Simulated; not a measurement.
# Polymorphs of Sn4SeS3

These are results of an electronic-structure code, DFT PBE, scalar-relativistic, plane waves, PAW, not measurements. Settings: cutoff 420 eV, Γ-centred meshes spaced at most about 0.3 Å⁻¹ (2π included), Gaussian smearing. No spin polarisation.

The zero of energy is the elements' standard structures at the same level; no fitted shifts are applied. The references include grey tin.

All energies are static (0 K, no zero-point motion). The comparison covers the computed candidates alone. No dispersion correction is applied, so the spacing and binding between layers, chains or molecules are poorly described (Pm, Cm), and this can change margins and order among such cells. Kohn–Sham gaps at this level usually fall short of measured ones. The reference forms of S and Se are held partly by dispersion forces, which this level lacks.

Invented guesses were relaxed alike, and ends that match in structure were merged. ΔE counts from the first row. Coordination counts S or Se atoms around Sn (for each partner element, those within 1.25 times its shortest distance or 1.15 times the sum of covalent radii, where it is the nearest in units of that sum or under 1.3; a plus sign parts groups by distance over the sum of covalent radii; the shortest distance is added where it exceeds 1.18 times the sum of covalent radii; a slash parts the counts of unlike sites). The ends were matched against large subsets of the Crystallography Open Database and the Materials Project, so a missing match doesn't prove that a structure is unreported.

```
#                                        reached from  type and space group  atoms  Å³/atom       coordination  ΔE (meV/atom)  gap on mesh (eV)  in databases
1                      S/Se ordered on a cell of SnSe            Pm (No. 6)      8     26.4           Sn 3/3+2              0              0.82      no match
2  a relaxed cell, shaken at random and relaxed again            Cm (No. 8)      8     26.5         Sn 3/3+2/5             11              0.63      no match
3                 Se and S ordered on rock salt sites        R-3m (No. 166)      8     25.7  Sn 6/6 from 2.9 Å             34              0.23      no match
4                 Se and S ordered on rock salt sites         Cmmm (No. 65)      8     25.7               Sn 6             36              0.31      no match
5                 Se and S ordered on rock salt sites      P4/mmm (No. 123)      8     25.7  Sn 6/6 from 2.9 Å             39              0.13      no match
6                 Se and S ordered on rock salt sites      I4/mmm (No. 139)      8     25.8               Sn 6             40              0.16      no match
```

The lowest: Space group Pm (No. 6), monoclinic, a = 4.514 Å, b = 4.064 Å, c = 11.507 Å, β = 90.0°. Around Sn on its first site lie 2 S at 2.69 Å and 1 Se at 2.80 Å; Sn on its second site has 1 S at 2.66 Å, 2 Se at 2.80 Å and 2 Se at 3.32 Å; Sn on its third site is surrounded by 3 S at 2.64–2.69 Å; Se has 3 Sn at 2.80 Å; S on its first site is surrounded by 3 Sn at 2.64–2.69 Å; 3 more sites not described. Its energy over the elements is −0.449 eV/atom. A negative formation energy is needed for stability but isn't enough: competing phases decide. An observed structure of this formula, if there is one, may be missing.

```xyz
8
Lattice="4.5143 0.0000 0.0000 0.0000 4.0644 0.0000 -0.0079 0.0000 11.5074" Properties=species:S:1:pos:R:3 pbc="T T T"
Sn    2.8991    2.0322    7.0647
Sn    0.4696    0.0000   10.0708
Sn    1.6607    0.0000    4.3674
Sn    3.9055    2.0322    1.4415
Se    2.3732    2.0322    9.8164
S     2.1734    0.0000    1.7741
S     0.1032    0.0000    7.4411
S     4.4406    2.0322    4.0536
```

The second: Space group Cm (No. 8), monoclinic, a = 24.037 Å, b = 4.120 Å, c = 4.339 Å, β = 99.6°. Sn on its first site has 1 S at 2.62 Å, 2 Se at 2.89 Å and 2 Se at 3.11 Å; around Sn on its second site lie 2 S at 2.73 Å, 1 Se at 2.76 Å and 2 S at 3.32 Å; Se is surrounded by 3 Sn at 2.76–2.89 Å and 2 Sn at 3.11 Å; S on its first site has 3 Sn at 2.62–2.73 Å; 4 more sites not described. Counting S or Se atoms around Sn, the first has Sn 3/3+2 and the second has Sn 3/3+2/5. Shaken at random and relaxed again, row 5 falls into row 2, 28 meV/atom lower, so it is a saddle point or a shallow minimum. Cells without such a test can be saddle points.

Space group Cm (No. 8). a = 24.037 Å, b = 4.120 Å, c = 4.339 Å, α = 90.00°, β = 99.65°, γ = 90.00°
| atom | site | symmetry | x | y | z |
| --- | --- | --- | --- | --- | --- |
| Sn | 2a | m | 0.5575 | 0.5000 | 0.1759 |
| Sn | 2a | m | 0.9334 | 0.5000 | 0.6153 |
| Sn | 2a | m | 0.8100 | 0.5000 | 0.9896 |
| Sn | 2a | m | 0.6881 | 0.0000 | 0.3752 |
| Se | 2a | m | 0.5487 | 0.0000 | 0.6333 |
| S | 2a | m | 0.9471 | 0.0000 | 0.0335 |
| S | 2a | m | 0.7974 | 0.0000 | 0.3824 |
| S | 2a | m | 0.7011 | 0.5000 | 0.7949 |

Some structure types and database cells were kept out of the candidates from the start, so a known form may be missing.
